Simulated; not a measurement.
Method: DFT PBE, scalar-relativistic, plane waves, PAW. All cells share a 420 eV cutoff and Γ-centred k meshes spaced about 0.3 Å⁻¹ or finer (0.25 for metals, 2π included). Collinear spin where magnetic atoms keep a moment.

All energies are static (0 K, no zero-point motion).

Two relaxed structures of CsLiCr2Te2S3:

A. (ferromagnetic moments up to 2.9 μB) Space group Pm (No. 6), monoclinic, a = 7.057 Å, b = 3.981 Å, c = 9.084 Å, β = 107.1°. Cs has 3 S at 3.44–3.50 Å, 3 Te at 3.93–4.13 Å, 2 Cs at 3.98 Å and 1 Cr at 4.03 Å; Li is surrounded by 3 S at 2.21–2.30 Å, 1 S at 2.63 Å, 3 Cr at 2.81–2.88 Å and 2 Te at 2.89 Å; Cr on its first site has 5 S at 2.47–2.63 Å, 1 Te at 2.79 Å, 2 Li at 2.81 Å, 4 Cr at 3.79–3.98 Å, 2 Te at 3.89–3.95 Å and 1 Cs at 4.03 Å; Te on its first site has 3 Cr at 2.76–2.79 Å, 2 S at 3.48 Å, 3 Te at 3.78–3.98 Å, 2 Cs at 3.93–4.13 Å and 4 S at 4.09–4.19 Å; around S on its first site lie 2 Li at 2.21 Å, 1 Te at 2.48 Å, 1 Cr at 2.51 Å, 2 S at 3.30 Å and 1 Cs at 3.50 Å; 4 more sites not described.

B. (ferromagnetic moments up to 2.7 μB) Space group P3m1 (No. 156), trigonal, a = 3.604 Å, c = 19.067 Å. Cs has 3 S at 3.38 Å, 6 Cs at 3.60 Å and 3 Te at 3.77 Å; Li has 6 S at 2.63–2.66 Å; Cr on its first site is surrounded by 3 S at 2.40 Å and 3 Te at 2.74 Å; Te on its first site is surrounded by 6 Te at 3.60 Å and 3 Cs at 3.77 Å; S on its first site is surrounded by 3 Cr at 2.45 Å and 3 Li at 2.63 Å; 4 more sites not described.

**Question.** Which would you expect to be lower, and how large is the difference?

**Answer.** B is lower, by 11 meV/atom. A has space group Pm (No. 6), 27.1 Å³/atom and a gap of 0.46 eV on its mesh; B has space group P3m1 (No. 156), 23.8 Å³/atom and no gap. Both come from trial cells of a structure search, whose lowest cell (P1, 24.1 Å³/atom) lies 17 meV/atom below the lower of the two.

For metals, differences of a few meV/atom aren't resolved. Weakly bound directions are ill-defined at this level, which has no dispersion term (P3m1), and this can change margins and order among such cells. Spin–orbit coupling, which can matter for Te, is left out. Kohn–Sham gaps at this level usually fall short of measured ones. The missing spin–orbit coupling can work the other way here. No Hubbard U is applied to the 3d shell of Cr. Another magnetic order may lie lower. B has imaginary phonons (to 81i cm⁻¹), so it is a saddle point at this level. A kick in its own cell came back all the same. Other cells relaxed within their symmetry can be saddle points. Some candidate types were left out of the draw beforehand, so a known form may be missing.

Wall time of the runs, where recorded: PBE cell relaxation (3 runs, 9 to 18 atoms), 2.2 to 7.1 min each on 5 to 16 threads; PBE phonon run, 24 min on 12 threads. They ran on Intel Xeon Platinum 8259CL (Skylake/Cascade Lake). Launch command of the longest: `dft run input.yaml --threads 12 --pin off --max-ram 43008MiB --backend cpu --events-out ev --progress --plain --runs-dir out`. This isn't a like-for-like benchmark. The hosts were shared, so the times are rough. The program was a development build.
